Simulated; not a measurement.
CuI in the wurtzite structure, relaxed with r2SCAN: it is hexagonal, P6_3mc (No. 186); conventional cell a = 4.246 Å, c = 7.001 Å, 27.33 Å³ an atom. Cu has 4 I at 2.60–2.61 Å; I has 4 Cu at 2.60–2.61 Å. The primitive cell holds 4 atoms in 109.32 Å³. (Calculated; spin-unpolarised; the phase may be known or hypothetical.)

Computed values: PBE gives a gap of 1.21 eV and PBE0 (25 % exact exchange) 3.37 eV; one over PBE's mean ε∞ is 0.159. HSE06 (6×6×4) gives a least gap of 2.71 eV, direct.

Question: What is the density?

Answer: The cell holds 2 Cu, 2 I: M = 2×63.546 + 2×126.904 = 380.90 u in V = 109.32 Å³. ρ = 1.66054 × M/V = 1.66054 × 380.90/109.32 = 5.786 g/cm³, for the static r2SCAN lattice.

Question: Taking the gap as linear in the share of unscreened exchange, estimate the gap of the hybrid whose share is 1/ε∞.

Answer: The slope is (3.37 − 1.21)/0.25 = 8.64 eV per unit share, so E_g ≈ 1.21 + 8.64 × 0.159 = 2.58 eV. The run with that share gives 2.58 eV (6×6×4 mesh), 0.00 eV from the straight line.

Question: At what wavelength does absorption set in by HSE06, excitons left aside?

Answer: λ = 1239.84 eV nm/E: 458 nm for the least gap. The direct edge lies in the visible range.

No spin-orbit coupling is included; it can move band edges with weight on the heavy atoms by tenths of an eV.

The meshes of the hybrids are coarse, so their gaps aren't converged to the digits shown.

Run times: 8 timed runs behind this (inputs of 4 atoms) took 29 s to 12 min of wall time each (median 3.2 min), on 2 threads (processor not recorded). Of these: PBE relaxation, 31 s; PBE band structure, 44 s; r2SCAN relaxation, 95 s; HSE06 single point, 8.1 min; PBE0 single point, 8.2 min. Each time covers all that its run computed. The program was a development build.
